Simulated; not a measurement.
Theory: DFT PBE, scalar-relativistic, plane waves, PAW. All cells share a 420 eV cutoff and Γ-centred k meshes spaced about 0.3 Å⁻¹ or finer (0.25 for metals, 2π included). No spin polarisation.

All energies are static (0 K, no zero-point motion).

Two forms of PdPtSe2 were relaxed alike.

A.

```yaml
crystal:
  lattice:
    - [3.74083, 0.00000, 0.00000]
    - [0.00000, 3.54597, 3.58602]
    - [0.00000, -3.54597, 3.58602]
  atoms:
    - { symbol: Pd, position: [0.00000, 0.37073, 0.37073] }
    - { symbol: Pt, position: [0.50000, 0.69555, 0.69555] }
    - { symbol: Se, position: [0.00000, 0.88463, 0.44113] }
    - { symbol: Se, position: [0.00000, 0.44113, 0.88463] }
```

B.

```yaml
crystal:
  lattice:
    - [3.91400, 0.00000, 0.00000]
    - [-1.95700, 3.38962, 0.00000]
    - [0.00000, 0.00000, 5.73344]
  atoms:
    - { symbol: Pd, position: [0.00000, 0.00000, 0.50000] }
    - { symbol: Pt, position: [0.00000, 0.00000, 0.00000] }
    - { symbol: Se, position: [0.66667, 0.33333, 0.76700] }
    - { symbol: Se, position: [0.33333, 0.66667, 0.23300] }
```

Problem. Which would you expect to be lower, and how large is the difference?

Solution. B is lower, by 24 meV/atom. A has space group Amm2 (No. 38), 23.8 Å³/atom and no gap on its mesh; B has Pd and Pt ordered on nickel arsenide sites, space group P-3m1 (No. 164), 19.0 Å³/atom and no gap. Counting Se atoms around Pd and Pt (those within 1.25 times the shortest such distance or 1.15 times the sum of covalent radii, 1.27 where that leaves under three), A has Pd 4, Pt 4 and B has Pd 6, Pt 6. The denser one is the lower, and pressure would at first widen the difference. In A, around Pd lie 4 Se at 2.47–2.62 Å and 2 Pt at 2.99 Å; Pt has 4 Se at 2.45 Å and 2 Pd at 2.99 Å; Se has 2 Pt at 2.45 Å and 2 Pd at 2.47–2.62 Å. In B, around Pd lie 6 Se at 2.73 Å and 2 Pt at 2.87 Å; Pt has 6 Se at 2.63 Å and 2 Pd at 2.87 Å; Se has 3 Pt at 2.63 Å and 3 Pd at 2.73 Å. Both come from trial cells of a structure search, whose lowest cell (P4_2/m, 20.5 Å³/atom) lies 128 meV/atom below the lower of the two.

For metals, differences of a few meV/atom aren't resolved. These runs have no spin–orbit coupling, which can matter for Pt. Trial moments fell under 0.15 μB along the way in Amm2 and P-3m1; another start might hold them. Cells relaxed within their symmetry can be saddle points. Some types were kept out of the candidates beforehand, so the set may lack a known form.

Wall times, where recorded: PBE single point (4 runs, 4 atoms), 5.3 to 13 s each; PBE cell relaxation (3 runs, 4 to 16 atoms), 24 s to 4.2 min each. They ran on one thread of AMD EPYC 9R45 (Zen 5). Launch command: `dft run input.yaml --threads 1 --pin off --max-ram 2560MiB --backend cpu --events-out ev --progress --plain --runs-dir out`. Each time covers all that its run computed. The hosts were shared with other jobs. The program was a development build.
